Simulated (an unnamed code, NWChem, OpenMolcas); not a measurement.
# A small benchmark: dipole moment

10 molecules with oxygen; the dipole moment in D, computed less measured. Shapes, held fixed at every level: PBE0-D4/def2-TZVP. No vibrational averaging. Dipoles are compared by magnitude; molecules under 1 D, whose direction can flip, are left out. Programs: unnamed code, NWChem 7.3.0, OpenMolcas 26.06. A level may come from different programs for different species; with the same settings they agree closely. Measured values: NIST CCCBDB.

Levels: A = HF/def2-SVP; B = r2SCAN-D4/def2-TZVPP; C = B3LYP/6-31G* (Cartesian functions).

```tsv
molecule	measured	A	B	C
H2O (water)	1.85	+0.28	+0.08	+0.22
SO2 (sulfur dioxide)	1.63	+0.66	-0.05	+0.08
H2CO (SMILES C=O)	2.33	+0.40	-0.10	-0.19
C2H2O (ethenone)	1.42	+0.26	-0.01	-0.01
SCl2O2 (sulfuryl chloride)	1.81	+0.48	-0.13	-0.33
SO2F2 (SMILES O=S(=O)(F)F)	1.12	+0.01	+0.02	+0.06
CH4O (methanol)	1.70	+0.18	-0.10	-0.03
C2H4O (SMILES C1CO1)	1.89	+0.47	-0.11	+0.01
C3H6O (propylene oxide)	2.01	+0.37	-0.16	-0.08
C3H6O (acetone)	2.88	+0.40	+0.09	-0.09
```

Task: Sum up the errors.

Result: 
```json
{"level": "HF/def2-SVP", "kind": "Hartree–Fock", "mean error": "+0.351", "mean absolute error": "0.351", "worst case": "SO2"}
{"level": "r2SCAN-D4/def2-TZVPP", "kind": "meta-GGA", "mean error": "-0.047", "mean absolute error": "0.085", "worst case": "C3H6O (propylene oxide)"}
{"level": "B3LYP/6-31G* (Cartesian functions)", "kind": "global hybrid", "mean error": "-0.036", "mean absolute error": "0.110", "worst case": "SCl2O2"}
```

On this set r2SCAN-D4/def2-TZVPP has the smallest mean absolute error and HF/def2-SVP the largest. HF/def2-SVP is too high in 10 of 10; r2SCAN-D4/def2-TZVPP is too low in 7 of 10. The levels differ in basis as well as in method. The smallest two are near a tie. The set is small.

Cost: r2SCAN-D4/def2-TZVPP single point in the unnamed code (10 runs), 0.45 to 8.5 s each on 2 to 4 threads; PBE0-D4/def2-TZVP vibrational analysis in the unnamed code (10 runs), 0.8 s to 3.2 min each on 2 to 4 threads. Some hosts were shared, and the unnamed code was a development build.
